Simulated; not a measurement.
A band-structure calculation of In4Sb3N, ordered on the zincblende lattice (R3m) with 8 atoms a cell with the program, at the level PBE. The geometry is the r2SCAN minimum.

Input file:
```yaml
crystal:
  lattice:
    - [2.1885861024, 1.2635807753, 14.4815745966]
    - [-2.1885861024, 1.2635807753, 14.4815745966]
    - [0.0, -2.5271615507, 14.4815745966]
  atoms:
    - { symbol: "N", position: [-0.0005341301, -0.0005341301, -0.0005341301] }
    - { symbol: Sb, position: [0.7421874729, 0.7421874729, 0.7421874729] }
    - { symbol: Sb, position: [0.4992317692, 0.4992317692, 0.4992317692] }
    - { symbol: Sb, position: [0.2562803651, 0.2562803651, 0.2562803651] }
    - { symbol: In, position: [0.6762941927, 0.6762941927, 0.6762941927] }
    - { symbol: In, position: [0.4343833856, 0.4343833856, 0.4343833856] }
    - { symbol: In, position: [0.1919192694, 0.1919192694, 0.1919192694] }
    - { symbol: In, position: [0.9502376753, 0.9502376753, 0.9502376753] }
kpoints:
  mp_grid: { grid: [8, 8, 8] }
  band_path:
    path:
      - [[0.0, 0.0, 0.0], [-0.5, -0.5, -0.5], [-0.5, -0.1717422175848, -0.8282577824152]]
      - [[-0.1717422175848, 0.1717422175848, -0.5], [1.54645997573e-16, 1.54645997573e-16, -0.5], [0.0, 0.0, 0.0], [5.692927707758e-17, 0.3358711087924, -0.3358711087924]]
      - [[-0.3358711087924, 1.679340093031e-16, -0.6641288912076], [-0.5, 2.65760234603e-17, -0.5], [0.0, 0.0, 0.0]]
    npoints: 10
hamiltonian:
  xc: pbe
scf:
  occupations: { method: fermi_dirac, width: 0.02 }
  n_extra_bands: 6
output:
  forces: true
  stress: true
  eigenvalues: true
```

Command: `dft run input.yaml --threads 4 --pin off --max-ram 6451MiB --backend cpu --events-out ev --progress --plain --runs-dir out`.

Problem. What wall time did it need on 4 threads of Arm Neoverse V1 (shared host), and how much host memory at the peak?

Solution. About 44 s, with a peak of 1 GiB.

The output, standing remarks left out:
```
Pseudopotential: N, paw, valence charge 5, recommended cutoff 420 eV (normal)
Pseudopotential: Sb, paw, valence charge 15, recommended cutoff 420 eV (normal)
Pseudopotential: In, paw, valence charge 13, recommended cutoff 420 eV (normal)
Functional definition: PBE
Crystal: 8 atoms, lattice volume = 240.289 Å³
Basis set: ecut = 420 eV, 4747 PW (Γ), FFT grids on a1−a3, a2−a3, a3
Bands: 57, of which v1, the nominal top of the filled ones, is band 51 counted from 1 (50 counted from 0)
Symmetry: 6 space group operations
Space group: R3m (ITA 160)
k-points: 65 of 512 (time reversal used)
SCF iter   1: HF=-42227.296575 eV  Δρ=2.23e-3  dr2=1.03e-1
SCF iter   2: HF=-42227.301307 eV  Δρ=3.55e-3  dr2=1.71e-1
SCF iter   3: HF=-42227.285972 eV  Δρ=7.38e-4  dr2=1.23e-2
SCF iter   4: HF=-42227.284841 eV  Δρ=1.66e-4  dr2=1.84e-4
SCF iter   5: HF=-42227.284853 eV  Δρ=6.16e-5  dr2=2.83e-5
SCF iter   6: HF=-42227.284886 eV  Δρ=2.72e-5  dr2=5.95e-6
SCF iter   7: HF=-42227.284885 eV  Δρ=7.50e-6  dr2=2.91e-7
SCF iter   8: HF=-42227.284885 eV  Δρ=2.40e-6  dr2=2.95e-8
SCF 1 converged in 8 iterations: F = -42227.284885 eV  dr2 = 2.95e-8
SCF converged after 8 iterations
Free energy (F): -42227.284885 eV
Internal energy: -42227.282361 eV  (E = F + TS)
E sigma→0 (E₀):  -42227.283623 eV
Entropy (-TS):   -0.002524 eV (-0.316 meV/atom)
Fermi energy:    7.509214 eV
--- Forces (eV/Å), atoms counted from 1 ---
  atom   1  N       0.00000      0.00000      0.13670
  atom   2  Sb      0.00000      0.00000    -0.02651
  atom   3  Sb      0.00000      0.00000    -0.07444
  atom   4  Sb      0.00000      0.00000    -0.12044
  atom   5  In      0.00000      0.00000    -0.06863
  atom   6  In      0.00000      0.00000      0.04204
  atom   7  In      0.00000      0.00000      0.09095
  atom   8  In      0.00000      0.00000      0.02030
--- Stress (GPa, compression-positive) ---
        1.592575       0.000000       0.000000
        0.000000       1.592575       0.000000
        0.000000       0.000000       1.989412
  P = ⅓ Tr σ = 1.7249 GPa (17.249 kbar)
--- Band table (eV; the first three rows and the last of 65) ---
  k-point 0: bands = […, 6.8806, 7.0767, 7.0767, 7.4313, 7.4313, 7.8142, 7.8142, 8.8090, 9.1201, 9.3838, …]
  k-point 1: bands = […, 6.0399, 6.5636, 6.7214, 6.7727, 7.1728, 7.2424, 7.5635, 9.3857, 9.9215, 10.1299, …]
  k-point 2: bands = […, 5.3529, 5.8019, 6.2386, 6.4764, 6.8145, 7.0978, 7.5645, 9.2618, 9.4225, 9.8756, …]
  k-point 64: bands = […, 7.0498, 7.0498, 7.0966, 7.5144, 7.5144, 7.7517, 7.7517, 8.6776, 9.1445, 9.3066, …]
```

The rows of the band table are 0: (0, 0, 0) = Γ, 1: (0, 0, 1/8), 2: (0, 0, 1/4), 64: (-1/2, -1/2, -1/2) = T.

Levels along the path, in eV from the valence top (v1 is the last filled band, c1 the first empty one):
```
point  distance (1/Å)     v1     c1
    Γ            0.00   0.00   0.00
    ·            0.04   0.00   0.00
    ·            0.09  -0.02  -0.02
    ·            0.13  -0.04  -0.04
    ·            0.17  -0.06  -0.06
    T            0.22  -0.06  -0.06
    ·            0.41  -0.47  -0.26
    ·            0.59  -1.03   0.00
    ·            0.78  -1.53   0.48
    ·            0.97  -1.84   0.99
   H₂            1.16  -1.90   1.28
   H₀            1.16  -1.90   1.28
    ·            1.21  -1.84   1.25
    ·            1.31  -1.70   1.10
    ·            1.41  -1.57   0.84
    ·            1.50  -1.41   0.55
    ·            1.60  -1.24   0.34
    L            1.65  -1.21   0.31
    ·            1.74  -1.19   0.28
    ·            1.90  -1.02   0.10
    ·            2.07  -0.72  -0.25
    ·            2.23  -0.62  -0.34
    ·            2.40  -0.26  -0.05
    Γ            2.48   0.00   0.00
    ·            2.58  -0.32  -0.07
    ·            2.77  -0.57  -0.47
    ·            2.97  -0.97   0.13
    ·            3.16  -1.36   0.77
    ·            3.35  -1.75   1.17
   S₀            3.45  -1.89   1.28
   S₂            3.45  -1.89   1.28
    ·            3.54  -1.92   1.15
    ·            3.64  -1.79   0.83
    ·            3.73  -1.63   0.47
    ·            3.83  -1.39   0.12
    F            3.92  -1.10  -0.07
    ·            4.09  -1.03   0.11
    ·            4.26  -0.83   0.14
    ·            4.42  -0.53  -0.31
    ·            4.59  -0.48  -0.19
    Γ            4.76   0.00   0.00
```

PBE gives no gap: the lowest nominally empty band dips 0.47 eV below the top of the last filled one (its bottom at Γ–S₀ (0.30 of the way from Γ), the top at Γ), so the cell is a metal or semimetal at this level. The mean pressure at these positions is +1.72 GPa, compression counted positive. The largest force is 0.14 eV/Å.

The calculation is spin-unpolarised, and the structure need not be a phase that has been made.

Spin-orbit coupling is left out, which matters wherever the heavy atoms make up the band edges.

Where bands overlap, v1 and c1 are numbered by the electron count and aren't everywhere filled or empty.
